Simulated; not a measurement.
Na₃MgPCO₇: Na-23 nuclear quadrupole resonance

Cell: an entry of the Crystallography Open Database (COD; perhaps a calculated or model structure), ions relaxed with PBE at fixed cell.

Space group P2_1/m (No. 11); a = 5.1560, b = 6.6165, c = 8.8266 Å, β = 90.31°.

| site | Wyckoff | site symmetry | x | y | z |
| --- | --- | --- | --- | --- | --- |
| Na1 | 4f | 1 | 0.7488 | 0.9943 | 0.2651 |
| Na5 | 2e | m | 0.7630 | 0.2500 | 0.9184 |
| Mg | 2e | m | 0.7822 | 0.7500 | 0.6466 |
| P | 2e | m | 0.7074 | 0.2500 | 0.5852 |
| C | 2e | m | 0.7299 | 0.7500 | 0.9369 |
| O13 | 2e | m | 0.9573 | 0.7500 | 0.8747 |
| O15 | 2e | m | 0.5267 | 0.7500 | 0.8493 |
| O17 | 2e | m | 0.7063 | 0.7500 | 0.0822 |
| O19 | 4f | 1 | 0.7793 | 0.4383 | 0.6820 |
| O23 | 2e | m | 0.8503 | 0.2500 | 0.4317 |
| O25 | 2e | m | 0.5909 | 0.7500 | 0.4462 |

One atom of each set is listed.

All values are calculated (DFT, PBE, plane waves and PAW, scalar-relativistic, 420 eV cutoff, Γ-centred 4×3×2 k-points, fixed occupations), not measured.

Na-23: I = 3/2, Q = 104.0 mb (year-2017 value). Static lattice, zero field.

Sites with a gradient: Na1 (4 atoms; 7 O at 2.29–2.79 Å); Na5 (2 atoms; 6 O at 2.32–2.74 Å).

Question: The simulated spectrum has lines at 1.24, 2.39 MHz. Sort them into the sets that belong together, and say which site each set most likely comes from.

Answer: For I = 3/2 there is one line, ν = (|C_Q|/2)(1 + η²/3)^½. Na1: 1.24 MHz (|C_Q| = 2.40 MHz, η = 0.43). Na5: 2.39 MHz (|C_Q| = 4.37 MHz, η = 0.77).

The sites follow from the calculation. Like point charges on the first shell alone (each adding as 1/d³) would give the same order.

Cost: the run behind this (26 atoms in its input) needed 5.1 min of wall time on one thread of Arm Neoverse V2. Launch command: `dft run input.yaml --threads 1 --pin off --max-ram 3072MiB --backend cpu --events-out ev --progress --plain --runs-dir out`. The host was shared with other jobs. The program was a development build.
